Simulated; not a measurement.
Pr₃Br₂: competing structures

Theory: DFT PBE, scalar-relativistic, plane waves, PAW, and for the lanthanide a 4f-in-core norm-conserving potential. All cells share a 660 eV cutoff and Γ-centred k meshes spaced at most about 0.3 Å⁻¹ (about 0.25 or finer for metals, 2π included). No spin polarisation.

Energies over the elements count from the elements' standard structures at the same level, with no fitted energy shifts. The references include crystalline Br.

These are static total energies at zero pressure. Larger cells and other orderings weren't all tried, so the list isn't exhaustive. In P-3m1, P4/mmm, Pm-3m an odd number of valence electrons (the lanthanide is held trivalent, its 4f shell in the core) allows no gap without spin; another valence of the lanthanide, a larger cell or a magnetic state could open one. The reference form of Br is held partly by dispersion forces, which this level lacks.

Invented guesses were relaxed alike, and ends that match in structure were merged. ΔE counts from the first row. Coordination counts Br atoms around Pr (those within 1.25 times the shortest such distance or 1.15 times the sum of covalent radii, 1.27 where that leaves under three; a plus sign parts nearer from farther groups; the shortest distance is added where it exceeds 1.18 times the sum of covalent radii; a slash parts the counts of unlike sites). The ends were matched against large subsets of the Crystallography Open Database and the Materials Project, so a missing match doesn't prove that a structure is unreported.

```tsv
#	reached from	type and space group	atoms	Å³/atom	coordination	ΔE (meV/atom)	gap on mesh (eV)	in databases
1	Pm2O3 type (P-3m1)	P-3m1 (No. 164)	5	30.7	Pr 3/6	0	0.00	no match
2	random cell	P4/mmm (No. 123)	5	33.2	Pr 4/8 from 3.9 Å	390	0.00	no match
3	random cell	Pm-3m (No. 221)	5	36.2	Pr 2+4	757	0.00	no match
```

The lowest: Space group P-3m1 (No. 164), trigonal, a = 3.755 Å, c = 12.587 Å. Pr on a site of symmetry 3m has 3 Br at 3.34 Å and 9 Pr at 3.62–3.76 Å; around Pr on a site of symmetry -3m lie 6 Br at 3.16 Å and 6 Pr at 3.76 Å; Br has 6 Pr at 3.16–3.34 Å and 6 Br at 3.76 Å. Its energy over the elements is −0.95 eV/atom. It lies below the elements, which doesn't yet make it stable against other compounds or structures. An observed structure of this formula, if there is one, may be missing.

```cif
data_structure
_symmetry_space_group_name_H-M 'P 1'
_symmetry_Int_Tables_number 1
_cell_length_a 3.7551
_cell_length_b 3.7551
_cell_length_c 12.5868
_cell_angle_alpha 90.000
_cell_angle_beta 90.000
_cell_angle_gamma 120.000
_cell_volume 153.70
loop_
_atom_site_label
_atom_site_type_symbol
_atom_site_fract_x
_atom_site_fract_y
_atom_site_fract_z
_atom_site_occupancy
Pr1 Pr 0.33333 0.66667 0.11533 1
Pr2 Pr 0.00000 0.00000 0.50000 1
Pr3 Pr 0.66667 0.33333 0.88467 1
Br1 Br 0.66667 0.33333 0.31751 1
Br2 Br 0.33333 0.66667 0.68249 1
```

The second: Space group P4/mmm (No. 123), tetragonal, a = 4.998 Å, c = 6.649 Å. Pr on a site of symmetry 4/mmm has 8 Br at 3.87 Å and 8 Pr at 4.16 Å; Pr on a site of symmetry mmm has 4 Br at 3.04 Å, 4 Pr at 3.53 Å and 4 Pr at 4.16 Å; around Br lie 4 Pr at 3.04 Å, 1 Br at 3.18 Å, 1 Br at 3.47 Å and 4 Pr at 3.87 Å. Counting Br atoms around Pr, the first has Pr 3/6 and the second has Pr 4/8 from 3.9 Å. Shaken at random and relaxed again, row 1 came back. Cells without such a test can be saddle points. Some candidate types were left out of the draw beforehand, so a known form may be missing.

The lanthanide is trivalent by construction, without f bands, f moments or other valences. The reference runs of the other elements, and any phases without the lanthanide, used 420 eV, which shifts energies against them by under 10 meV/atom. The lanthanide's reference is the lowest of its hcp, dhcp and fcc cells.
